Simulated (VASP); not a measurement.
# WS₂: forms and broadenings of the independent-particle spectrum

WS₂, P6_3/mmc (no. 194), 6 atoms in the cell. PBE, independent-particle dielectric function; PAW potentials W_sv, S (PBE set).

## Input

INCAR.step1:
```
  PREC = Accurate
  ENCUT = 300
  ISMEAR = 0
  SIGMA = 0.02
  EDIFF = 1E-8
  LASPH = T
  KPAR = 4
  LWAVE = F
  LCHARG = F
  LEPSILON = T
```

INCAR.step2, as INCAR.step1 but for:
```
- LWAVE = F
- LEPSILON = T
+ LWAVE = T
+ NBANDS = 90
```

INCAR.step3:
```
  PREC = Accurate
  ENCUT = 300
  ISMEAR = 0
  SIGMA = 0.02
  EDIFF = 1E-7
  LASPH = T
  KPAR = 4
  LWAVE = F
  LCHARG = F
  LOPTICS = T
  NBANDS = 90
  NEDOS = 2000
  CSHIFT = 0.1
  ALGO = None
  NELM = 1
  ISTART = 1
```

INCAR.step4, as INCAR.step3 but for:
```
+ LNABLA = T
```

INCAR.step5, as INCAR.step4 but for:
```
- LNABLA = T
+ LPEAD = T
+ IPEAD = 1
```

INCAR.step6, as INCAR.step5 but for:
```
- IPEAD = 1
+ IPEAD = 2
```

INCAR.step7 changes the same tag again: IPEAD = 4.

INCAR.step8, as INCAR.step7 but for:
```
- CSHIFT = 0.1
- LPEAD = T
- IPEAD = 4
+ CSHIFT = 0.05
```

INCAR.step9, as INCAR.step8 but for:
```
- CSHIFT = 0.05
+ CSHIFT = 0.01
```

INCAR.step10 changes the same tag again: CSHIFT = 0.5.

INCAR.step11, as INCAR.step10 but for:
```
- ISMEAR = 0
- CSHIFT = 0.5
+ ISMEAR = -5
+ CSHIFT = 0.1
```

INCAR.step12, as INCAR.step11 but for:
```
- ISMEAR = -5
- SIGMA = 0.02
+ ISMEAR = 0
+ SIGMA = 0.2
```

INCAR.step13, as INCAR.step12 but for:
```
- SIGMA = 0.2
+ SIGMA = 0.02
+ OMEGAMAX = 12
```

INCAR.step14, as INCAR.step13 but for:
```
- OMEGAMAX = 12
+ OMEGAMAX = 60
```

KPOINTS:
```
k-points
0
Gamma
  8 8 2
```

POSCAR:
```
WS2
1.0
    3.1800000000      0.0000000000      0.0000000000
   -1.5900000000      2.7539607840      0.0000000000
    0.0000000000      0.0000000000     12.5000000000
W S
2 4
Direct
    0.6666666667      0.3333333333      0.7500000000
    0.3333333333      0.6666666667      0.2500000000
    0.6666666667      0.3333333333      0.3750000000
    0.3333333333      0.6666666667      0.8750000000
    0.6666666667      0.3333333333      0.1250000000
    0.3333333333      0.6666666667      0.6250000000
```

Commands (each step's output is kept before the next begins):
```
cat potpaw_PBE.64/W_sv/POTCAR potpaw_PBE.64/S/POTCAR > POTCAR
cp INCAR.step1 INCAR
mpirun -np 4 vasp_std > vasp.out
rm WAVECAR CHG
cp INCAR.step2 INCAR
mpirun -np 4 vasp_std > vasp.out
cp INCAR.step3 INCAR
mpirun -np 4 vasp_std > vasp.out
cp INCAR.step4 INCAR
mpirun -np 4 vasp_std > vasp.out
cp INCAR.step5 INCAR
mpirun -np 4 vasp_std > vasp.out
cp INCAR.step6 INCAR
mpirun -np 4 vasp_std > vasp.out
cp INCAR.step7 INCAR
mpirun -np 4 vasp_std > vasp.out
cp INCAR.step8 INCAR
mpirun -np 4 vasp_std > vasp.out
cp INCAR.step9 INCAR
mpirun -np 4 vasp_std > vasp.out
cp INCAR.step10 INCAR
mpirun -np 4 vasp_std > vasp.out
cp INCAR.step11 INCAR
mpirun -np 4 vasp_std > vasp.out
cp INCAR.step12 INCAR
mpirun -np 4 vasp_std > vasp.out
cp INCAR.step13 INCAR
mpirun -np 4 vasp_std > vasp.out
cp INCAR.step14 INCAR
mpirun -np 4 vasp_std > vasp.out
```

## Result

- Direct gap on the mesh (eV): 2.19
- Gap on the mesh (eV): 1.21
- Bands: 90

One ground state, settings moved in the last step alone:

| Settings | ε at zero frequency | Mean energy of the absorption, weighted by Im ε (eV) | Time (s) |
|---|---|---|---|
| longitudinal form, CSHIFT 0.1 | 12.49 | 6.04 | 4 |
| transversal form (LNABLA) | 13.04 | 6.16 | 4 |
| finite differences (LPEAD), order 1 | 11.88 | 6.15 | 5 |
| finite differences (LPEAD), order 2 | 12.29 | 6.09 | 8 |
| finite differences (LPEAD), order 4 | 12.39 | 6.06 | 12 |
| CSHIFT 0.5 | 12.30 | 6.08 | 4 |
| tetrahedron method | 12.22 | 6.10 | 4 |
| SIGMA 0.2 | 12.51 | 6.04 | 6 |
| OMEGAMAX 12, which cuts the spectrum short | 11.89 | 6.01 | 5 |
| OMEGAMAX 60 | 12.49 | 6.04 | 4 |

The mean energy covers the spectrum up to 12 eV.

On the same mesh, density-functional perturbation theory with local fields gives ε = 11.01.

Limits: The 8×8×2 mesh is coarse for a spectrum: peaks stand apart that a denser mesh merges; spin-orbit coupling is left out, which can matter with atoms this heavy; ε and the spectrum are means over the tensor's diagonal, which can differ by direction here.

VASP 6.6.1 took 307 s on 4 cores (Intel Xeon Platinum 8259CL @ 2.50GHz (Skylake/Cascade Lake)), a shared host.
